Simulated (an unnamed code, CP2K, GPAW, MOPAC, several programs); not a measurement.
# Al3InN4 (ordering on wurtzite) from semi-empirical methods to plane-wave DFT

An ordered 8-atom cell of Al3InN4 on the wurtzite lattice (P3m1), relaxed with r2SCAN in the unnamed code, was computed with several methods. Space group P3m1 (No. 156), trigonal; a = 3.203 Å, c = 10.466 Å in the conventional setting, 11.63 Å³ an atom. Al has 4 N at 1.89–1.93 Å; Al has 4 N at 1.87–1.94 Å; Al has 4 N at 1.89–1.94 Å; In has 4 N at 2.07–2.19 Å; N has 4 Al at 1.89–1.94 Å; N has 1 Al at 1.87 Å and 3 In at 2.07 Å; N has 3 Al at 1.93 Å and 1 In at 2.19 Å. Values at 0 K without nuclear motion; spin polarisation is off, and the phase may be a hypothetical one.

```
CELL_PARAMETERS angstrom
3.20346 0.00000 0.00000
-1.60173 2.77428 0.00000
0.00000 0.00000 10.46570
ATOMIC_POSITIONS crystal
Al 0.33333 0.66667 0.01458
Al 0.33333 0.66667 0.48483
Al 0.66667 0.33333 0.24998
In 0.66667 0.33333 0.75144
N 0.33333 0.66667 0.19491
N 0.33333 0.66667 0.66327
N 0.66667 0.33333 0.43014
N 0.66667 0.33333 0.96085
```

Gaps and times are for a single point on this cell; volume and bulk modulus come from each method's own relaxation or energy curve at fixed shape, which is too stiff where a cell has free coordinates or axes. Times are rough, from shared hosts (Arm Neoverse V1), and each method has its own mesh and cell size. A double dagger marks a value from a curve with shape and coordinates held. A star marks a curve whose lowest point is an end point. PM6 (MOPAC), PM7 (MOPAC) treat a cluster of cells at its zone centre, which samples few k points: where these miss a band edge, the gap comes out too large for that reason alone. Gaps from k meshes are read at a limited set of points (mesh, symmetry points, PBE's band edges), so each method's own least gap may be somewhat smaller. xTB and the PM methods were fitted mostly to molecules, and can miss a solid's gap by electronvolts. Minimal bases can be far off for gaps. GLLB-SC's gap includes the derivative discontinuity. d marks a direct gap, i an indirect one (no mark: not told apart), a dash a value that wasn't computed or didn't pass its checks.

| method | kind | gap (eV) | own volume (Å³/atom) | bulk modulus (GPa) | atoms computed | processor time |
| --- | --- | --- | --- | --- | --- | --- |
| light PBE (260 eV, its own mesh) | light plane-wave | 1.34 i | – | – | 8 | 3.2 s |
| PM7 (MOPAC) | semi-empirical | 8.22 | 12.88*‡ | – | 72 | – |
| PM6 (MOPAC) | semi-empirical | 8.98 | – | – | 72 | – |
| PBE | semilocal | 1.45 d | 11.91 | 173‡ | 8 | 23 s |
| PBE/SZV (CP2K) | small basis | 1.59 d | 12.65‡ | 153‡ | 8 | – |
| GLLB-SC (GPAW) | model potential | 2.35 | – | – | 8 | – |
| r2SCAN | semilocal | 1.84 d | 11.63 | 191‡ | 8 | 57 s |
| PBE/DZVP (CP2K) | small basis | 1.49 d | 11.96‡ | 170‡ | 8 | – |

Against r2SCAN (1.84 eV) the nearest gap at the points sampled is that of PBE/SZV (CP2K) (-0.25 eV) and the farthest that of PM6 (MOPAC) (+7.15 eV). r2SCAN is only a yardstick of convenience: semilocal gaps usually lie below measured ones, which GLLB-SC and hybrids aim to mend.

Volumes against r2SCAN's: PBE +2.4 %.

Runs without a result: GFN1-xTB (tblite) (single point), GFN2-xTB (tblite) (single point).

The runs are scalar-relativistic, without spin-orbit coupling.
